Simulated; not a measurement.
The calculation used an electronic-structure code, DFT PBE, scalar-relativistic, plane waves, PAW, and for the lanthanide a 4f-in-core norm-conserving potential. Several structures of SmHf3As were relaxed, and the powder pattern of one of them was computed from 10° to 70° in 2θ (λ = 1.5406 Å; lines under 1 % are left out).

Cu Kα1 powder pattern (kinematic, no thermal factors).
2θ (°) (relative intensity): 15.78 (95), 18.19 (3), 24.17 (62), 31.87 (49), 35.67 (24), 36.86 (100), 40.32 (58), 48.63 (6), 49.51 (88), 52.23 (16), 52.35 (8), 59.16 (6), 59.27 (6), 62.55 (17), 66.40 (18), 66.60 (6), 68.74 (13)

Question: Which structure gives it?
A. Space group P6/mmm (No. 191), hexagonal, a = 5.627 Å, c = 5.612 Å. Sm has 2 As at 2.81 Å and 12 Hf at 3.97 Å; around Hf lie 4 Hf at 2.81 Å, 2 As at 2.81 Å and 4 Sm at 3.97 Å; As has 2 Sm at 2.81 Å and 6 Hf at 2.81 Å.
B. Space group Pm-3m (No. 221), cubic, a = 5.066 Å. Sm is surrounded by 12 Hf at 3.58 Å; Hf is surrounded by 2 As at 2.53 Å, 4 Sm at 3.58 Å and 8 Hf at 3.58 Å; As is surrounded by 6 Hf at 2.53 Å.
C. Space group P4/mmm (No. 123), tetragonal, a = 3.946 Å, c = 8.249 Å. Sm has 4 As at 2.79 Å, 8 Hf at 3.85 Å and 4 Sm at 3.95 Å; around Hf on a site of symmetry 4mm lie 1 As at 2.65 Å, 1 Hf at 2.95 Å, 4 Hf at 3.16 Å and 4 Sm at 3.85 Å; As is surrounded by 2 Hf at 2.65 Å and 4 Sm at 2.79 Å; 1 more site not described.

Answer: A. Its strongest line, at 2θ = 36.86°, has d = λ/(2 sin θ) = 2.437 Å and is the (2 0 0) reflection of the conventional P6/mmm cell with a = 5.627 Å, c = 5.612 Å. The others have their strongest lines at 30.5° (B); 32.1° (C).

The cells needn't be stable.

The lanthanide is trivalent by construction, without f bands, f moments or other valences.
